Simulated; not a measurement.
All numbers below come from an electronic-structure code, DFT PBE, scalar-relativistic, plane waves, PAW. All cells share a 420 eV cutoff and Γ-centred k meshes spaced about 0.3 Å⁻¹ or finer (0.25 for metals, 2π included). No spin polarisation in the final relaxations.

Temperature and zero-point effects are left out. All come from trial cells, and lower structures may exist.

Question: Which of these relaxed structures of BeCd3Te4 is the lowest in energy?
A.

```cif
data_structure
_symmetry_space_group_name_H-M 'P-43m'
_symmetry_Int_Tables_number 215
_cell_length_a 6.3750
_cell_length_b 6.3750
_cell_length_c 6.3750
_cell_angle_alpha 90.000
_cell_angle_beta 90.000
_cell_angle_gamma 90.000
_cell_volume 259.09
loop_
_atom_site_label
_atom_site_type_symbol
_atom_site_symmetry_multiplicity
_atom_site_Wyckoff_symbol
_atom_site_fract_x
_atom_site_fract_y
_atom_site_fract_z
_atom_site_occupancy
Be1 Be 1 a 0.00000 0.00000 0.00000 1
Cd1 Cd 3 c 0.50000 0.00000 0.50000 1
Te1 Te 4 e 0.22653 0.77347 0.77347 1
```

B.

```cif
data_structure
_symmetry_space_group_name_H-M 'P3m1'
_symmetry_Int_Tables_number 156
_cell_length_a 4.4940
_cell_length_b 4.4940
_cell_length_c 14.9889
_cell_angle_alpha 90.000
_cell_angle_beta 90.000
_cell_angle_gamma 120.000
_cell_volume 262.15
loop_
_atom_site_label
_atom_site_type_symbol
_atom_site_symmetry_multiplicity
_atom_site_Wyckoff_symbol
_atom_site_fract_x
_atom_site_fract_y
_atom_site_fract_z
_atom_site_occupancy
Be1 Be 1 a 0.00000 0.00000 0.99709 1
Cd1 Cd 1 c 0.66667 0.33333 0.23321 1
Cd2 Cd 1 c 0.66667 0.33333 0.75962 1
Cd3 Cd 1 a 0.00000 0.00000 0.49671 1
Te1 Te 1 c 0.66667 0.33333 0.04316 1
Te2 Te 1 c 0.66667 0.33333 0.57063 1
Te3 Te 1 a 0.00000 0.00000 0.30757 1
Te4 Te 1 a 0.00000 0.00000 0.83381 1
```

C.

```cif
data_structure
_symmetry_space_group_name_H-M 'Pmn2_1'
_symmetry_Int_Tables_number 31
_cell_length_a 8.9781
_cell_length_b 7.7711
_cell_length_c 7.3942
_cell_angle_alpha 90.000
_cell_angle_beta 90.000
_cell_angle_gamma 90.000
_cell_volume 515.89
loop_
_atom_site_label
_atom_site_type_symbol
_atom_site_symmetry_multiplicity
_atom_site_Wyckoff_symbol
_atom_site_fract_x
_atom_site_fract_y
_atom_site_fract_z
_atom_site_occupancy
Be1 Be 2 a 0.50000 0.17138 0.49716 1
Cd1 Cd 4 b 0.75214 0.32922 0.00144 1
Cd2 Cd 2 a 0.00000 0.15356 0.49861 1
Te1 Te 2 a 0.00000 0.12729 0.88548 1
Te2 Te 2 a 0.50000 0.17722 0.83153 1
Te3 Te 4 b 0.27339 0.31965 0.38717 1
```

D.

```cif
data_structure
_symmetry_space_group_name_H-M 'P-4m2'
_symmetry_Int_Tables_number 115
_cell_length_a 4.4648
_cell_length_b 4.4648
_cell_length_c 13.0379
_cell_angle_alpha 90.000
_cell_angle_beta 90.000
_cell_angle_gamma 90.000
_cell_volume 259.90
loop_
_atom_site_label
_atom_site_type_symbol
_atom_site_symmetry_multiplicity
_atom_site_Wyckoff_symbol
_atom_site_fract_x
_atom_site_fract_y
_atom_site_fract_z
_atom_site_occupancy
Be1 Be 1 a 0.00000 0.00000 0.00000 1
Cd1 Cd 2 f 0.50000 0.50000 0.23184 1
Cd2 Cd 1 d 0.00000 0.00000 0.50000 1
Te1 Te 2 g 0.00000 0.50000 0.09623 1
Te2 Te 2 g 0.50000 0.00000 0.36589 1
```

Answer: C. It has Be and Cd ordered on wurtzite sites, space group Pmn2_1 (No. 31); the next, A, with Be and Cd ordered on zinc blende sites, space group P-43m (No. 215), lies 15 meV/atom higher. Counting Te atoms around Be and Cd (those within 1.25 times the shortest such distance or 1.15 times the sum of covalent radii, 1.27 where that leaves under three), the lowest and the next both have Be 4, Cd 4.

These runs have no spin–orbit coupling, which can matter for Te. With atoms moved at random, Pmn2_1 and P-43m came back. Without a clear test, and held by symmetry: P-4m2 and P3m1.

Some structure types and database cells were kept out of the candidates from the start, so a known form may be missing.

Timing: 8 of the runs behind this (PBE cell relaxation; inputs of 8 to 16 atoms) needed 43 s to 4.7 min of wall time each (median 2.2 min), on 1 to 4 threads of Intel Xeon Platinum 8259CL (Skylake/Cascade Lake). Launch command of the longest: `dft run input.yaml --threads 1 --pin off --max-ram 2560MiB --backend cpu --events-out ev --progress --plain --runs-dir out`. The hosts were shared, and the program was a development build.
